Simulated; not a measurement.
The calculation used DFT PBE, scalar-relativistic, plane waves, PAW. Settings: cutoff 420 eV, Γ-centred meshes spaced at most about 0.3 Å⁻¹, and about 0.25 Å⁻¹ or finer for metals (2π included), Gaussian smearing. Collinear spin in cells that started with moments and kept them past the coarse steps, no spin elsewhere.

All energies are static (0 K, no zero-point motion). All come from trial cells, and lower structures may exist.

Task: Order these relaxed structures of AlNi2 by energy, lowest first, with the energy over the lowest of them.
A.

```cif
data_structure
_symmetry_space_group_name_H-M 'P-62m'
_symmetry_Int_Tables_number 189
_cell_length_a 4.5069
_cell_length_b 4.5069
_cell_length_c 4.0016
_cell_angle_alpha 90.000
_cell_angle_beta 90.000
_cell_angle_gamma 120.000
_cell_volume 70.39
loop_
_atom_site_label
_atom_site_type_symbol
_atom_site_symmetry_multiplicity
_atom_site_Wyckoff_symbol
_atom_site_fract_x
_atom_site_fract_y
_atom_site_fract_z
_atom_site_occupancy
Al1 Al 2 c 0.66667 0.33333 0.00000 1
Ni1 Ni 1 a 0.00000 0.00000 0.00000 1
Ni2 Ni 3 g 0.00000 0.33013 0.50000 1
```

B.

```cif
data_structure
_symmetry_space_group_name_H-M 'P-6m2'
_symmetry_Int_Tables_number 187
_cell_length_a 2.6695
_cell_length_b 2.6695
_cell_length_c 11.6565
_cell_angle_alpha 90.000
_cell_angle_beta 90.000
_cell_angle_gamma 120.000
_cell_volume 71.94
loop_
_atom_site_label
_atom_site_type_symbol
_atom_site_symmetry_multiplicity
_atom_site_Wyckoff_symbol
_atom_site_fract_x
_atom_site_fract_y
_atom_site_fract_z
_atom_site_occupancy
Al1 Al 2 i 0.66667 0.33333 0.33327 1
Ni1 Ni 2 h 0.33333 0.66667 0.83086 1
Ni2 Ni 1 d 0.33333 0.66667 0.50000 1
Ni3 Ni 1 e 0.66667 0.33333 0.00000 1
```

Result: A (0 meV/atom), B (158 meV/atom). Forms: A Al and Ni ordered on hcp sites, P-62m, no spin; B Al and Ni ordered on hcp sites, P-6m2, moments up to 0.5 μB. Counting all near atoms (those within 1.25 times the shortest distance at each site): A has Al 12, Ni 12; B has Al 12, Ni 12.

The magnetic state reached may not be the lowest. Trial moments died out on the coarse mesh in P-62m; another magnetic start might hold. Cells relaxed within their symmetry can be saddle points. Some structure types and database cells were kept out of the candidates from the start, so a known form may be missing.

Wall time of the runs with 6 atoms in the input, where recorded: PBE single point, 38 s; PBE cell relaxation (2 runs), 5.1 to 25 min each. They ran on one thread of Arm Neoverse V1. Launch command: `dft run input.yaml --threads 1 --pin off --max-ram 2560MiB --backend cpu --events-out ev --progress --plain --runs-dir out`. This isn't a like-for-like benchmark. The hosts were shared, and the program was a development build.
